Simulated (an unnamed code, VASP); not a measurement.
# Hf2Si: VASP beside the unnamed code

```
CELL_PARAMETERS angstrom
0.00000 3.97465 3.97465
3.97465 0.00000 3.97465
3.97465 3.97465 0.00000
ATOMIC_POSITIONS crystal
Hf 0.62500 0.62500 0.62500
Hf 0.12500 0.62500 0.62500
Hf 0.62500 0.62500 0.12500
Hf 0.62500 0.12500 0.62500
Si 0.00000 0.00000 0.00000
Si 0.25000 0.25000 0.25000
```

Change from the starting cell: species swapped into the TaCo2 type (Fd-3m, No. 227).

Alike in both runs: functional PBE; k mesh 8 × 8 × 8; occupations gaussian, width 0.1 eV; no spin polarisation.

The unnamed code relaxed the structure, and its values are those at the end. VASP's run is a single point on that final structure, the one shown.

```csv
,VASP,unnamed code
version,VASP 6.6.1,unnamed code
potentials or method,"VASP PAW PBE potentials, release 64 (Hf_pv, Si)","scalar-relativistic, plane waves, PAW"
plane-wave cutoff (eV),520,420
valence electrons in the cell,48,112
```

|  | VASP | unnamed code | unnamed code less VASP |
| --- | --- | --- | --- |
| gap on the k mesh at the Fermi level (eV) | none | none | - |
| pressure (GPa) | -0.4 | 0.0 | +0.35 |

A gap of «none» marks a metal or a gap that the smearing closes. The functional is the same, so the differences come from potentials, cutoffs and numerics. The two sets of potentials don't hold the same shells in valence.

The runs have no spin-orbit coupling, so splittings on Hf are missing.

Cost of the runs:

- unnamed code: 68 s of wall time on 1 thread of an Arm Neoverse V2, started by `dft run input.yaml --threads 1 --pin off --max-ram 2048MiB --backend cpu --events-out ev --progress --plain --runs-dir out`.

Each time is that of a single run on a shared host, so it is rough. The unnamed code's time covers its whole relaxation, of 4 steps. The unnamed code was a development build.
